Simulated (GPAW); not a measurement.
# TiAs (Cmmm) in GPAW: convergence with k mesh

Aim: find how far k mesh must go before the results for TiAs settle, at PBE. This setting moves, with any that are tied to it; all else stays.

Everything below comes from runs of GPAW 26.7.0. Logs are shortened: lines on timing, memory, paths and dates and some standing lists are left out, and cuts for length are marked. The log counts tension as positive stress, the text compression.

### Step 1. Starting point

The structure is orthorhombic, space group Cmmm (No. 65). Conventional cell: a = 3.654 Å, b = 4.856 Å, c = 3.542 Å, α = 90.00°, β = 90.00°, γ = 90.00°. Ti (site symmetry mmm) is surrounded by 4 As at 2.54 Å. As (site symmetry mmm) has 4 Ti at 2.54 Å as nearest neighbours.

The cell was built by a generator and needn't be a form met in nature.

### Step 2. With k mesh 2 × 2 × 2

run.py

```python
from ase.dft.bandgap import bandgap
from ase.io import read, write
from ase.units import GPa
from gpaw import GPAW, PW

atoms = read('TiAs.xyz')

calc = GPAW(mode=PW(600),
            xc='PBE',
            kpts={'size': (2, 2, 2), 'gamma': True},
            occupations={'name': 'fermi-dirac', 'width': 0.05},
            nbands=19,
            convergence={'density': 1e-05, 'energy': 1e-05},
            maxiter=100,
            txt='gpaw.txt')
atoms.calc = calc
energy = atoms.get_potential_energy()
forces = atoms.get_forces()
stress = atoms.get_stress()
calc.write('gs.gpw')
write('result.traj', atoms)
print(f'Energy: {energy:.6f} eV')
print('Forces (eV/A):')
print(forces.round(4))
print('Stress (GPa):', (stress / GPa).round(3))
print('Fermi level:', round(calc.get_fermi_level(), 4), 'eV')
print(f'Gap: {bandgap(calc)[0]:.4f} eV, direct: {bandgap(calc, direct=True)[0]:.4f} eV')
```

TiAs.xyz

```xyz
2
Lattice="1.8268700000 -2.4281700000 0.0000000000 1.8268700000 2.4281700000 0.0000000000 0.0000000000 0.0000000000 3.5422300000" Properties=species:S:1:pos:R:3 pbc="T T T"
Ti     0.0000000000      0.0000000000      0.0000000000
As     1.8268700000      0.0000000000      1.7711150000
```

Potentials or basis: GPAW PAW data sets (gpaw-data 1.2.1), pw.

The run is started by

```sh
$ OMP_NUM_THREADS=1 python run.py
```

It took 6.7 s on 1 thread of Arm Neoverse N1, shared host; peak memory 0.13 GiB.

What came out:

```
Free energy            : -12.2159 eV
Pressure               : 2.8 GPa
Band gap on the k mesh : none (metal or under the smearing width)
```

### Step 3. With k mesh 3 × 3 × 3

Edit run.py of step 2 so:

```diff
@@ -9,3 +9,3 @@
             xc='PBE',
-            kpts={'size': (2, 2, 2), 'gamma': True},
+            kpts={'size': (3, 3, 3), 'gamma': True},
             occupations={'name': 'fermi-dirac', 'width': 0.05},
```

TiAs.xyz is that of step 2.

Potentials or basis: GPAW PAW data sets (gpaw-data 1.2.1), pw.

The run is started by

```sh
$ OMP_NUM_THREADS=1 python run.py
```

Run time: 7.7 s. Hardware: 1 thread of Arm Neoverse N1, shared host; peak memory 0.13 GiB.

What came out:

```yaml
Free_energy: -12.6297 eV
Pressure: 5.5 GPa
Band_gap_on_the_k_mesh: none (metal or under the smearing width)
```

### Step 4. With k mesh 4 × 4 × 3

Edit run.py of step 3 so:

```diff
@@ -9,3 +9,3 @@
             xc='PBE',
-            kpts={'size': (3, 3, 3), 'gamma': True},
+            kpts={'size': (4, 4, 3), 'gamma': True},
             occupations={'name': 'fermi-dirac', 'width': 0.05},
```

TiAs.xyz is that of step 3.

The run is started by

```sh
$ OMP_NUM_THREADS=1 python run.py
```

Wall time 11 s (1 thread of Arm Neoverse N1, shared host); peak memory 0.14 GiB.

What came out:

| Quantity | Value |
| --- | --- |
| Free energy | -12.5705 eV |
| Pressure | 6.4 GPa |
| Band gap on the k mesh | none (metal or under the smearing width) |

### Step 5. With k mesh 5 × 5 × 4

Edit run.py of step 4 so:

```diff
@@ -9,3 +9,3 @@
             xc='PBE',
-            kpts={'size': (4, 4, 3), 'gamma': True},
+            kpts={'size': (5, 5, 4), 'gamma': True},
             occupations={'name': 'fermi-dirac', 'width': 0.05},
```

TiAs.xyz is that of step 4.

The run is started by

```sh
$ OMP_NUM_THREADS=1 python run.py
```

Run time: 19 s. Hardware: 1 thread of Arm Neoverse N1, shared host; peak memory 0.14 GiB.

Results (log left out):

```
Free energy            : -12.5560 eV
Pressure               : 6.7 GPa
Band gap on the k mesh : none (metal or under the smearing width)
```

### Step 6. With k mesh 6 × 6 × 5

Edit run.py of step 5 so:

```diff
@@ -9,3 +9,3 @@
             xc='PBE',
-            kpts={'size': (5, 5, 4), 'gamma': True},
+            kpts={'size': (6, 6, 5), 'gamma': True},
             occupations={'name': 'fermi-dirac', 'width': 0.05},
```

TiAs.xyz is that of step 5.

Potentials or basis: GPAW PAW data sets (gpaw-data 1.2.1), pw.

The run is started by

```sh
$ OMP_NUM_THREADS=1 python run.py
```

It took 26 s on 1 thread of Arm Neoverse N1, shared host; peak memory 0.15 GiB.

Results (log left out):

```
Free energy            : -12.5115 eV
Pressure               : 7.0 GPa
Band gap on the k mesh : none (metal or under the smearing width)
```

### Step 7. With k mesh 7 × 7 × 6

Edit run.py of step 6 so:

```diff
@@ -9,3 +9,3 @@
             xc='PBE',
-            kpts={'size': (6, 6, 5), 'gamma': True},
+            kpts={'size': (7, 7, 6), 'gamma': True},
             occupations={'name': 'fermi-dirac', 'width': 0.05},
```

TiAs.xyz is that of step 6.

The run is started by

```sh
$ OMP_NUM_THREADS=1 python run.py
```

It took 42 s on 1 thread of Arm Neoverse N1, shared host; peak memory 0.16 GiB.

Results (log left out):

```yaml
Free_energy: -12.5198 eV
Pressure: 6.7 GPa
Band_gap_on_the_k_mesh: none (metal or under the smearing width)
```

### Step 8. With k mesh 8 × 8 × 7

Edit run.py of step 7 so:

```diff
@@ -9,3 +9,3 @@
             xc='PBE',
-            kpts={'size': (7, 7, 6), 'gamma': True},
+            kpts={'size': (8, 8, 7), 'gamma': True},
             occupations={'name': 'fermi-dirac', 'width': 0.05},
```

TiAs.xyz is that of step 7.

The run is started by

```sh
$ OMP_NUM_THREADS=1 python run.py
```

Wall time 53 s (1 thread of Arm Neoverse N1, shared host); peak memory 0.17 GiB.

The run converged. Its results:

- Free energy: -12.5131 eV
- Pressure: 6.7 GPa
- Band gap on the k mesh: none (metal or under the smearing width)

### Step 9. With k mesh 10 × 10 × 8

Edit run.py of step 8 so:

```diff
@@ -9,3 +9,3 @@
             xc='PBE',
-            kpts={'size': (8, 8, 7), 'gamma': True},
+            kpts={'size': (10, 10, 8), 'gamma': True},
             occupations={'name': 'fermi-dirac', 'width': 0.05},
```

TiAs.xyz is that of step 8.

Potentials or basis: GPAW PAW data sets (gpaw-data 1.2.1), pw.

The run is started by

```sh
$ OMP_NUM_THREADS=1 python run.py
```

Wall time 96 s (1 thread of Arm Neoverse N1, shared host); peak memory 0.21 GiB.

The run converged. Its results:

```
Free energy            : -12.5040 eV
Pressure               : 6.6 GPa
Band gap on the k mesh : none (metal or under the smearing width)
```

### Step 10. With k mesh 12 × 12 × 10

Edit run.py of step 9 so:

```diff
@@ -9,3 +9,3 @@
             xc='PBE',
-            kpts={'size': (10, 10, 8), 'gamma': True},
+            kpts={'size': (12, 12, 10), 'gamma': True},
             occupations={'name': 'fermi-dirac', 'width': 0.05},
```

TiAs.xyz is that of step 9.

Potentials or basis: GPAW PAW data sets (gpaw-data 1.2.1), pw.

The run is started by

```sh
$ OMP_NUM_THREADS=1 python run.py
```

gpaw.txt:

```text
__  _  _
 | _ |_)|_||  |
 |__||  | ||/\| - 26.7.0

Input parameters:
  mode=PW(ecut=600.0),
  convergence={'density': 1e-05, 'energy': 1e-05},
  kpts=MonkhorstPack(size=(12, 12, 10), gamma=True),
  maxiter=100,
  nbands=19,
  occupations=Occupations(name='fermi-dirac', width=0.05),
  xc=XC(name='PBE')

Diagonalizing LCAO Hamiltonian
Converting LCAO to pw mode

           As

       Ti

Atoms  # Å, Bohr magnetons
|   | symbol |        x |        y |        z |    initial magnetic moments |
|---|--------|----------|----------|----------|-----------------------------|
| 0 |     Ti | 0.000000 | 0.000000 | 0.000000 | ( 0.0000,  0.0000,  0.0000) |
| 1 |     As | 1.826870 | 0.000000 | 1.771115 | ( 0.0000,  0.0000,  0.0000) |

Unit cell  # Å
| periodic |        x |         y |        z |  lengths |     angles |
|----------|----------|-----------|----------|----------|------------|
|      yes | 1.826870 | -2.428170 | 0.000000 | 3.038661 |  90.000000 |
|      yes | 1.826870 |  2.428170 | 0.000000 | 3.038661 |  90.000000 |
|      yes | 0.000000 |  0.000000 | 3.542230 | 3.542230 | 106.086959 |

Number of symmetries: 8
Symmetry operations  # r_c * U_cc + t_c -> r_c
|   | kind |            matrix            |
|---|------|------------------------------|
| 0 |  E   |  1, 0, 0,  0, 1, 0,  0, 0, 1 |
| 1 |  σ   |  1, 0, 0,  0, 1, 0,  0, 0,-1 |
| 2 |  σ   |  0, 1, 0,  1, 0, 0,  0, 0, 1 |
| 3 |  C2  |  0, 1, 0,  1, 0, 0,  0, 0,-1 |
| 4 |  σ   |  0,-1, 0, -1, 0, 0,  0, 0, 1 |
| 5 |  C2  |  0,-1, 0, -1, 0, 0,  0, 0,-1 |
| 6 |  C2  | -1, 0, 0,  0,-1, 0,  0, 0, 1 |
| 7 |  i   | -1, 0, 0,  0,-1, 0,  0, 0,-1 |

BZ-sampling:
  Number of BZ points: 1440
  Number of IBZ points: 258

  Monkhorst-Pack size: [12, 12, 10]
  Monkhorst-Pack shift: [0.041666666666666664, 0.041666666666666664, 0.05]

K-points  # in reciprocal-cell coordinates
|     |                                coordinates |     weight |
|-----|--------------------------------------------|------------|
|   0 | ( -0.00000000,  -0.00000000,   0.00000000) | 0.00069444 |
|   1 | ( -0.00000000,  -0.00000000,   0.10000000) | 0.00138889 |
|   2 | ( -0.00000000,  -0.00000000,   0.20000000) | 0.00138889 |
|   3 | ( -0.00000000,  -0.00000000,   0.30000000) | 0.00138889 |
|   4 | ( -0.00000000,  -0.00000000,   0.40000000) | 0.00138889 |
|   5 | ( -0.00000000,  -0.00000000,   0.50000000) | 0.00069444 |
|   6 | (  0.08333333,  -0.08333333,   0.00000000) | 0.00138889 |
|   7 | (  0.08333333,  -0.08333333,   0.10000000) | 0.00277778 |
|   8 | (  0.08333333,  -0.08333333,   0.20000000) | 0.00277778 |
|   9 | (  0.08333333,  -0.08333333,   0.30000000) | 0.00277778 |
| ... |                                            |            |
| 257 | (  0.50000000,   0.50000000,   0.50000000) | 0.00069444 |

Plane wave coefficients: 1080
Cutoff: 600.0 eV

Spin-components: 1 (collinear spins)
Bands:           19
Projectors:      11
Spin-degeneracy: 2
Datatype:        complex128

Parallelization:
  kpt:    1
  domain: 1
  band:   1

Density:
  Valence electrons: 17.0
  Components: 1
  Grid points: [18 18 21]
  Charge: 0.0  # |e|

Potential:
  Grid points: [18 18 21]

species:
  Ti:
    name:    Titanium
    Z:       22.0
    valence: 12
    core:    10
    charge:  0.0  # [|e|]
    compensation charges:
      type: gauss
      rc: 0.38  # [Å]
      lmax: 2
    cutoffs:
      filter: 2.23  # [Å]
      core: 1.02  # [Å]
    projectors
    | kind |    occ | energy [eV] | rcut [Å] |
    |------|--------|-------------|----------|
    |   3s |  2.000 |     -62.623 |    1.270 |
    |   4s |  2.000 |      -4.466 |    1.270 |
    |   3p |  6.000 |     -38.862 |    1.058 |
    |   4p |  0.000 |      -1.466 |    1.058 |
    |   3d |  2.000 |      -4.258 |    1.058 |
    |    d |        |      22.953 |    1.058 |

    Using partial waves for Ti as LCAO basis

  As:
    name:    Arsenic
    Z:       33.0
    valence: 5
    core:    28
    charge:  0.0  # [|e|]
    compensation charges:
      type: gauss
      rc: 0.33  # [Å]
      lmax: 2
    cutoffs:
      filter: 1.87  # [Å]
      core: 2.96  # [Å]
    projectors
    | kind |    occ | energy [eV] | rcut [Å] |
    |------|--------|-------------|----------|
    |   4s |  2.000 |     -14.487 |    1.058 |
    |   4p |  3.000 |      -5.196 |    1.058 |
    |    s |        |      12.725 |    1.058 |
    |    p |        |      22.016 |    1.058 |
    |    d |        |       0.000 |    1.058 |

    Using partial waves for As as LCAO basis

Reference energy: -84726.987882  # eV

eigensolver:
  PPCG
  Converge bands: occupied
  niter=2

density mixing:
  MSR1-Mixer
  Pratt-step length: 0.05
  Maximum mixing coefficient: 0.75
  Old densities: 10
  SVD Regularization: 0.005
  Good broyden scale: 1.0
  Trust region scale: 1.0
  Backstep threshold: 4.0
  History deletion threshold: 6.0
  Fourier metric: weight=20.0, sigma=0.015

occupation numbers:
  Fermi-Dirac:
    width: 0.0500  # eV

poisson solver:
  ecut: 4800.0  # eV

xc functional:
  name: PBE with 2 nearest neighbor stencil

convergence criteria:
- Maximum integral of absolute [dens]ity change: 1e-05 electrons / valence electron
- Maximum [total energy] change in last 3 cyles: 1e-05 eV / valence electron
- Maximum integral of absolute [eigenst]ate change: 4e-08 eV^2 / valence electron
maximum number of iterations: 100

SCF iterations
|iter     | |      energy | eigst |  dens |
|---------|-|-------------|-------|-------|
|iter:   1| |  -12.592441 | +0.17 |       |
|iter:   2| |  -12.572413 | -3.03 | -1.31 |
|iter:   3| |  -12.497697 | -2.43 | -1.35 |
|iter:   4| |  -12.497206 | -3.02 | -1.83 |
|iter:   5| |  -12.495457 | -3.71 | -2.22 |
|iter:   6| |  -12.495697 | -4.44 | -2.55 |
|iter:   7| |  -12.495700 | -6.02 | -3.37 |
|iter:   8| |  -12.495700c| -7.48c| -4.14 |
|iter:   9| |  -12.495700c| -7.64c| -4.70 |
|iter:  10| |  -12.495700c| -8.39c| -5.63c|

Converged in 10 steps
Energy contributions relative to reference atoms: (reference = -84726.987882)

Energy contributions:
  Kinetic:          23.007686
  Coulomb:         -20.085595
  Zero:             -0.052130
  External:          0.000000
  Xc:              -15.359392
  Entropy:          -0.012537
  Spinorbit:         0.000000
  ----------------------------
  Free energy:     -12.501969
  Extrapolated:    -12.495700

dipole moment: (-11.582916, 0.000000, -11.229412)  # |e|*Ang

Fermi level: 10.570
Eigenvalues  # (at kpt = [-0.000, -0.000, 0.000])
| band index |      eig [eV] | occ [0-2] |
|------------|---------------|-----------|
|          0 |       -46.614 |     2.000 |
|          1 |       -23.015 |     2.000 |
|          2 |       -22.835 |     2.000 |
|          3 |       -22.640 |     2.000 |
|          4 |        -3.618 |     2.000 |
|          5 |         8.325 |     2.000 |
[... 8 lines left out ...]
|         14 |        20.152 |     0.000 |
|         15 |        20.623 |     0.000 |
|        ... |               |           |
|         18 |        27.306 |     0.000 |

No gap
No difference between direct/indirect transitions

Forces  # eV/Ang
|       x |       y |       z |
|---------|---------|---------|
| 0.00000 | 0.00000 | 0.00000 |  # Ti   0
| 0.00000 | 0.00000 | 0.00000 |  # As   1

Stress tensor  # eV/Ang^3
|         x |         y |         z |
|-----------|-----------|-----------|
| -0.042343 |  0.000000 |  0.000000 |
|  0.000000 | -0.041704 |  0.000000 |
|  0.000000 |  0.000000 | -0.040138 |

# Writing to gs.gpw (mode='')
```

Run time: 2.6 min. Hardware: 1 thread of Arm Neoverse N1, shared host; peak memory 0.28 GiB.

Results:

```
Free energy            : -12.5020 eV
Pressure               : 6.6 GPa
Band gap on the k mesh : none (metal or under the smearing width)
```

### Step 11. The series at a glance

| k mesh | energy less the tightest run, at zero smearing (meV/atom) | pressure (GPa) | SCF cycles | CPU time (s) | peak memory (GiB) |
| --- | --- | --- | --- | --- | --- |
| 2 × 2 × 2 | 146.27 | 2.82 | 10 | 6.7 | 0.13 |
| 3 × 3 × 3 | -65.28 | 5.46 | 10 | 7.7 | 0.13 |
| 4 × 4 × 3 | -33.38 | 6.35 | 10 | 11 | 0.14 |
| 5 × 5 × 4 | -25.52 | 6.66 | 10 | 19 | 0.14 |
| 6 × 6 × 5 | -2.86 | 6.97 | 10 | 26 | 0.15 |
| 7 × 7 × 6 | -9.63 | 6.71 | 10 | 42 | 0.16 |
| 8 × 8 × 7 | -6.04 | 6.66 | 10 | 53 | 0.17 |
| 10 × 10 × 8 | -1.13 | 6.64 | 10 | 94 | 0.21 |
| 12 × 12 × 10 | 0.00 | 6.63 | 10 | 160 | 0.28 |

Against the tightest run, the pressure stays within 0.1 GPa from 7 × 7 × 6 on. Not settled before the last step: the energy (to 1 meV/atom). Meshes of other sizes hit other points, so gaps and Fermi surfaces needn't settle smoothly. The tightest run that finished is the yardstick and may itself not be fully converged.
